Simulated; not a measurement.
Input

```yaml
crystal:
  lattice:
    - [0.0, 2.3651628377, 2.3651628377]
    - [2.3651628377, 0.0, 2.3651628377]
    - [2.3651628377, 2.3651628377, 0.0]
  atoms:
    - { symbol: Cd, position: [0.0, 0.0, 0.0] }
hamiltonian:
  xc: blyp
  pseudopotentials:
    kind: paw
    paw:
      Cd: "pseudopotentials/Cd.paw"
basis:
  ecutwfc: 420
  fft_grid_basis: typed
kpoints:
  mp_grid: { grid: [13, 13, 13], shift: [0, 0, 0] }
magnetization:
  spin_polarized: false
scf:
  occupations: { method: fermi_dirac, width: 0.1 }
  lower_state_search: "off"
output:
  stress: true
```

Output

```
Engine: dft, aarch64-unknown-linux-gnu
Pseudopotentials: kind: paw
Pseudopotential: Cd, paw, valence charge 20, recommended cutoff 420 eV (normal) 
Functional definition: BLYP
  parameter beta = 0.0042
  parameter a = 0.04918
  parameter b = 0.132
  parameter c = 0.2533
  parameter d = 0.349
  exchange = b88_x(beta = beta)
  correlation = lyp_c(a = a, b = b, c = c, d = d)
Crystal: 1 atoms, lattice volume = 26.461 Å³
Basis set: ecut = 420 eV, 531 PW (Γ), exchange–correlation on 48×48×48 points (8 copies of the dense FFT grid, shifted against one another)
Bands: 14, of which v1, the nominal top of the filled ones, is band 10 counted from 1 (9 counted from 0)
Symmetry: 48 space group operations
Space group: Fm-3m (ITA 225), of the structure as read, at distance tolerance 3.0e-5 Å
k-points: 84 of 2197
Non-local potential: Cd, projectors of the file, l = 0: 3, l = 1: 2, l = 2: 2, l = 3: 1
PAW form: soft (Blöchl's): semilocal exchange-correlation on the pseudo side does not see the compensation charge
PAW frozen core: Cd, regenerated for the run's functional, and the local potential with it (the file was generated under x = pbe(κ = 0.804, μ = 0.2195149727645171), c = pbe(β = 0.06672455060314922))
PAW one-centre angular grid: Cd, 590 points (default); XC on 64 Gauss nodes
Initial density: superposition of atomic densities (neutral atoms: chi_scale 0, normalization atom), corrected by the library's trained network
Initial wavefunctions: pseudopotential atomic-orbital guess
Functional: x = b88, c = lyp
SCF iter   1: F=—  HF=-8270.049960 eV  |F-HF|=—  |Δ(HF+E_count)|=         —  Δρ=5.27e-3  dr2=4.27e-3  ethr=1.77e-3  ⟨swp⟩=5.4  Hψ=6089  notcnv=0
SCF iter   2: F=—  HF=-8270.050723 eV  |F-HF|=—  |Δ(HF+E_count)|=   7.63e-4  Δρ=3.10e-3  dr2=2.01e-3  ethr=2.13e-5  ⟨swp⟩=1.3  Hψ=1902  notcnv=0
SCF iter   3: F=—  HF=-8270.051800 eV  |F-HF|=—  |Δ(HF+E_count)|=   1.08e-3  Δρ=2.02e-3  dr2=7.36e-4  ethr=1.00e-5  ⟨swp⟩=2.0  Hψ=1680  notcnv=0
SCF iter   4: F=—  HF=-8270.051578 eV  |F-HF|=—  |Δ(HF+E_count)|=   2.22e-4  Δρ=1.78e-4  dr2=4.40e-6  ethr=3.68e-6  ⟨swp⟩=2.9  Hψ=2005  notcnv=0
SCF iter   5: F=—  HF=-8270.051593 eV  |F-HF|=—  |Δ(HF+E_count)|=   1.50e-5  Δρ=1.72e-5  dr2=5.28e-8  ethr=2.20e-8  ⟨swp⟩=2.0  Hψ=1730  notcnv=0
SCF iter   6: F=-8270.051593 eV  HF=-8270.051593 eV  |F-HF|=1.82e-9  |Δ(HF+E_count)|=   1.07e-7  Δρ=2.06e-6  dr2=5.83e-10  ethr=2.64e-10  ⟨swp⟩=2.0  Hψ=4040  notcnv=0
SCF 1 converged in 6 iterations: F = -8270.051593 eV  dr2 = 5.83e-10
SCF converged after 6 iterations
Free energy (F): -8270.051593 eV
Harris-Foulkes:  -8270.051593 eV  (|F-HF|=1.82e-9)
Internal energy: -8270.038021 eV  (E = F + TS)
E sigma→0 (E₀):  -8270.044807 eV
Entropy (-TS):   -0.013572 eV (-13.572 meV/atom)
Fermi energy:    11.505966 eV
--- Per-component energies (eV) ---
  E_band       = -448.412685
  E_kinetic    = 505.106999
  E_local      = -3247.816359  (includes V_loc(G=0)·N_el)
  E_nonlocal   = 29.132895
  E_hartree    = 1509.459890
  E_xc         = -174.714201
  E_vxc        = -218.347471  (∫ρ·V_xc dr)
  E_paw        = -4099.920186  (= ΣΔE_a)
  E_vpaw       = -535.407578  (= ΣTr[D̂ρ^β])
  E_aug_tail   = 0.000013  (compensation charges beyond the density's cutoff)
  E_ewald      = -2791.367570
  E_core_change = 0.080499  (= ΣΔE_core)
  E_smearing   = -0.013572  (= −TS)
  E_closure    = 0.000000  (closes the sum)
  Σ components = -8270.051593   (vs F -8270.051593, Δ=0.00e0)
--- Stress (GPa, compression-positive) ---
       -0.108721       0.000000       0.000000
       -0.000000      -0.108721       0.000000
       -0.000000      -0.000000      -0.108721
  P = ⅓ Tr σ = -0.1087 GPa (-1.087 kbar)
```

Run time: the BLYP equation of state behind this took 1.2 s of wall time on 2 threads of Arm Neoverse V1. The host was shared, and the program was a development build.
